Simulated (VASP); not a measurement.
# NaCl: band structure

NaCl, Fm-3m (no. 225), 2 atoms in the cell. LAK; PAW potentials Cl, Na_pv (PBE set).

What the run is for: bands; k points a path segment: 32; Route: KPOINTS_OPT.

## Input

INCAR:
```
ALGO = Normal
EDIFF = 1E-7
EFERMI = MIDGAP
ENCUT = 520
GGA_COMPAT = False
ISMEAR = 0
LASPH = True
LCHARG = False
LMIXTAU = True
LREAL = False
LWAVE = False
METAGGA = LAK
NBANDS = 29
NELM = 120
PREC = Accurate
SIGMA = 0.03
```

KPOINTS:
```
Automatic mesh
0
Gamma
  9 9 9
  0 0 0
```

KPOINTS_OPT:
```
path GXWKGLUWLK,UX
32
line-mode
reciprocal
 0.0000000000  0.0000000000  0.0000000000  G
 0.5000000000  0.0000000000  0.5000000000  X

 0.5000000000  0.0000000000  0.5000000000  X
 0.5000000000  0.2500000000  0.7500000000  W

 0.5000000000  0.2500000000  0.7500000000  W
 0.3750000000  0.3750000000  0.7500000000  K

 0.3750000000  0.3750000000  0.7500000000  K
 0.0000000000  0.0000000000  0.0000000000  G

 0.0000000000  0.0000000000  0.0000000000  G
 0.5000000000  0.5000000000  0.5000000000  L

 0.5000000000  0.5000000000  0.5000000000  L
 0.6250000000  0.2500000000  0.6250000000  U

 0.6250000000  0.2500000000  0.6250000000  U
 0.5000000000  0.2500000000  0.7500000000  W

 0.5000000000  0.2500000000  0.7500000000  W
 0.5000000000  0.5000000000  0.5000000000  L

 0.5000000000  0.5000000000  0.5000000000  L
 0.3750000000  0.3750000000  0.7500000000  K

 0.6250000000  0.2500000000  0.6250000000  U
 0.5000000000  0.0000000000  0.5000000000  X
```

POSCAR:
```
NaCl
1.0
    0.0000000000      2.7940632177      2.7940632177
    2.7940632177      0.0000000000      2.7940632177
    2.7940632177      2.7940632177      0.0000000000
Cl Na
1 1
Direct
    0.5000000000      0.5000000000      0.5000000000
    0.0000000000      0.0000000000      0.0000000000
```

Commands:
```
cat potpaw_PBE.64/Cl/POTCAR potpaw_PBE.64/Na_pv/POTCAR > POTCAR
mpirun -np 1 vasp_std > vasp.out
```

## Result

- Smallest gap over path and mesh (eV): 6.129
- Fermi level (eV): 1.985

VASP 6.6.1 took 576 s on 1 core (Intel Xeon 6975P-C (Granite Rapids)), a shared host.
